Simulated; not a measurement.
Theory: DFT PBE, scalar-relativistic, plane waves, PAW. All cells share a 420 eV cutoff and Γ-centred k meshes spaced about 0.3 Å⁻¹ or finer (0.25 for metals, 2π included). No spin polarisation.

Relaxed structures of Al3N, with energies over the first row. Coordination counts Al atoms around N (those within 1.25 times the shortest such distance or 1.15 times the sum of covalent radii).

```tsv
#	form	sites	V (Å³/atom)	coordination	ΔE (meV/atom)
1	P3m1	Al 1b, 1a, 1a, 1b, 1c, 1b; N 1a, 1b	14.3	N 4	0
2	P3m1	Al 1a, 1b, 1c; N 1b	14.3	N 4	84
```

A further structure, relaxed alike:

```
Al N
1.0
     1.40632   -5.39563    0.00000
     1.40632    5.39563    0.00000
     0.00000    0.00000    7.24193
Al N
6 2
Direct
  0.35449 0.64551 0.43619
  0.64551 0.35449 0.93619
  0.07376 0.92624 0.25000
  0.92624 0.07376 0.75000
  0.35449 0.64551 0.06381
  0.64551 0.35449 0.56381
  0.89151 0.10849 0.25000
  0.10849 0.89151 0.75000
```

Question: Where does it fall in the ranking, and at what energy?

Answer: It is the highest, 188 meV/atom above row 1, with space group Cmcm (No. 63) and 13.7 Å³/atom. Counting Al atoms around N, this cell has N 5 and row 1 has N 4. Around Al on a site of symmetry m lie 2 N at 1.99 Å; Al on a site of symmetry m2m has 1 N at 1.97 Å; around N lie 5 Al at 1.97–1.99 Å.

Trial moments fell under 0.15 μB along the way in P3m1 and Cmcm; another start might hold them. With atoms moved at random, row 2 ended within 5 meV/atom of its own energy, in a cell of lower symmetry. With atoms moved at random, row 1 (by 9 meV/atom) fell into a lower structure. The further cell had no clear such test and can be a saddle point.

Wall times, where recorded: PBE single point (6 runs, 4 to 8 atoms), 7.5 to 20 s each on one thread; PBE cell relaxation (3 runs, 4 to 8 atoms), 53 s to 3.1 min each on one thread; PBE phonon run, 8.8 min on 3 threads. They ran on Intel Xeon at 2.7 GHz. Launch command of the longest: `dft run input.yaml --threads 3 --pin off --max-ram 7680MiB --backend cpu --events-out ev --progress --plain --runs-dir out`. The times give a sense of scale, and aren't a controlled comparison. The hosts were shared with other jobs. The program was a development build.
